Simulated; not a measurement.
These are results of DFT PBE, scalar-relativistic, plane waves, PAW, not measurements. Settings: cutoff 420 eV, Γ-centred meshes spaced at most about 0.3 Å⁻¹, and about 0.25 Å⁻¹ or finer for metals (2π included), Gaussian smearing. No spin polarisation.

All energies are static (0 K, no zero-point motion).

Question: Which of these relaxed structures of In3O is the lowest in energy?
A.

```cif
data_structure
_symmetry_space_group_name_H-M 'P3m1'
_symmetry_Int_Tables_number 156
_cell_length_a 3.3693
_cell_length_b 3.3693
_cell_length_c 9.2437
_cell_angle_alpha 90.000
_cell_angle_beta 90.000
_cell_angle_gamma 120.000
_cell_volume 90.88
loop_
_atom_site_label
_atom_site_type_symbol
_atom_site_symmetry_multiplicity
_atom_site_Wyckoff_symbol
_atom_site_fract_x
_atom_site_fract_y
_atom_site_fract_z
_atom_site_occupancy
In1 In 1 b 0.33333 0.66667 0.89992 1
In2 In 1 b 0.33333 0.66667 0.21915 1
In3 In 1 c 0.66667 0.33333 0.59300 1
O1 O 1 a 0.00000 0.00000 0.32931 1
```

B.

```cif
data_structure
_symmetry_space_group_name_H-M 'P6_3/mmc'
_symmetry_Int_Tables_number 194
_cell_length_a 8.4766
_cell_length_b 8.4766
_cell_length_c 3.1827
_cell_angle_alpha 90.000
_cell_angle_beta 90.000
_cell_angle_gamma 120.000
_cell_volume 198.05
loop_
_atom_site_label
_atom_site_type_symbol
_atom_site_symmetry_multiplicity
_atom_site_Wyckoff_symbol
_atom_site_fract_x
_atom_site_fract_y
_atom_site_fract_z
_atom_site_occupancy
In1 In 6 h 0.79797 0.59594 0.25000 1
O1 O 2 c 0.33333 0.66667 0.25000 1
```

C.

```cif
data_structure
_symmetry_space_group_name_H-M 'P4/nmm:1'
_symmetry_Int_Tables_number 129
_cell_length_a 3.9298
_cell_length_b 3.9298
_cell_length_c 11.5915
_cell_angle_alpha 90.000
_cell_angle_beta 90.000
_cell_angle_gamma 90.000
_cell_volume 179.01
loop_
_atom_site_label
_atom_site_type_symbol
_atom_site_symmetry_multiplicity
_atom_site_Wyckoff_symbol
_atom_site_fract_x
_atom_site_fract_y
_atom_site_fract_z
_atom_site_occupancy
In1 In 2 c 0.50000 0.00000 0.90905 1
In2 In 2 c 0.00000 0.50000 0.42018 1
In3 In 2 c 0.50000 0.00000 0.26887 1
O1 O 2 a 0.50000 0.50000 0.00000 1
```

Answer: C. The next of these, A, lies 17 meV/atom higher. Forms: C P4/nmm; A P3m1; B P6_3/mmc. Counting In atoms around O (those within 1.25 times the shortest such distance or 1.15 times the sum of covalent radii; the shortest distance is added where it is long for a bond): C has O 4; A has O 3; B has O 6 from 2.5 Å. All come from invented guesses. The lowest form computed isn't among them: it has space group Cm (No. 8), 22.9 Å³/atom and lies 44 meV/atom below the best shown.

The k mesh leaves some 4 meV/atom of noise in the energy of each metallic cell. In P3m1 an odd number of electrons in the primitive cell allows no gap without spin; a larger cell or a magnetic state could open one. Cells relaxed within their symmetry can be saddle points. Some candidate types were left out of the draw beforehand, so a known form may be missing.
